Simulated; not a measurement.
Theory: DFT PBE, scalar-relativistic, plane waves, PAW. Cutoff 420 eV, Γ-centred meshes of about 0.25 Å⁻¹ or finer for metals and 0.3 Å⁻¹ for insulators (2π included), Gaussian smearing. No spin polarisation.

These are static total energies at zero pressure.

Two forms of SrZrO₂ were relaxed alike.

A.

```xyz
4
Lattice="4.2232 0.0000 0.0000 0.0000 4.2232 0.0000 0.0000 0.0000 3.6567" Properties=species:S:1:pos:R:3 pbc="T T T"
Sr    2.1116    2.1116    1.8284
Zr    0.0000    0.0000    0.0000
O     2.1116    0.0000    0.0000
O     0.0000    2.1116    0.0000
```

B.

```xyz
8
Lattice="3.3011 0.0000 0.0000 -1.6505 2.8588 0.0000 0.0000 0.0000 11.8797" Properties=species:S:1:pos:R:3 pbc="T T T"
Sr    0.0000    0.0000    0.0000
Sr    0.0000    0.0000    5.9398
Zr    0.0000    1.9059    8.9098
Zr    1.6505    0.9529    2.9699
O     1.6505    0.9529   10.2635
O     1.6505    0.9529    7.5561
O     0.0000    1.9059    4.3236
O     0.0000    1.9059    1.6162
```

Question: Which would you expect to be lower, and how large is the difference?

Answer: A is lower, by 139 meV/atom. A has space group P4/mmm (No. 123), 16.3 Å³/atom and no gap on its mesh; B has space group P6_3/mmc (No. 194), 14.0 Å³/atom and no gap. Counting O atoms around Sr and Zr (those within 1.25 times the shortest such distance or 1.15 times the sum of covalent radii, 1.27 where that leaves under three), A has Sr 8, Zr 4 and B has Sr 6, Zr 6. The lower one is the more open, so pressure narrows the difference. In A, Sr is surrounded by 8 O at 2.79 Å and 8 Zr at 3.50 Å; Zr is surrounded by 4 O at 2.11 Å and 8 Sr at 3.50 Å; around O lie 2 Zr at 2.11 Å and 4 Sr at 2.79 Å. In B, Sr is surrounded by 6 O at 2.50 Å, 6 Sr at 3.30 Å and 6 Zr at 3.53 Å; Zr is surrounded by 6 O at 2.34 Å, 6 Zr at 3.30 Å and 6 Sr at 3.53 Å; O has 3 Zr at 2.34 Å, 3 Sr at 2.50 Å and 1 O at 2.71 Å. Both come from trial cells of a structure search.

The zero gap of P4/mmm, P6_3/mmc may come from the functional, which often closes small gaps, or the cell may be a true semimetal. Trial moments fell under 0.15 μB along the way in P4/mmm and P6_3/mmc; another start might hold them. With atoms moved at random, A came back. B had no clear such test and can be a saddle point.

Wall-clock times, where recorded: PBE single point (2 runs, 4 to 8 atoms), 21 to 26 s each on one thread; PBE cell relaxation (2 runs, 4 to 8 atoms), 65 s to 3.4 min each on one thread; PBE phonon run, 11 min on 3 threads. They ran on Intel Xeon at 2.5 GHz (Skylake/Cascade Lake). Launch command of the longest: `dft run input.yaml --threads 3 --pin off --max-ram 7680MiB --backend cpu --events-out ev --progress --plain --runs-dir out`. This isn't a like-for-like benchmark. The hosts were shared with other jobs. The program was a development build.
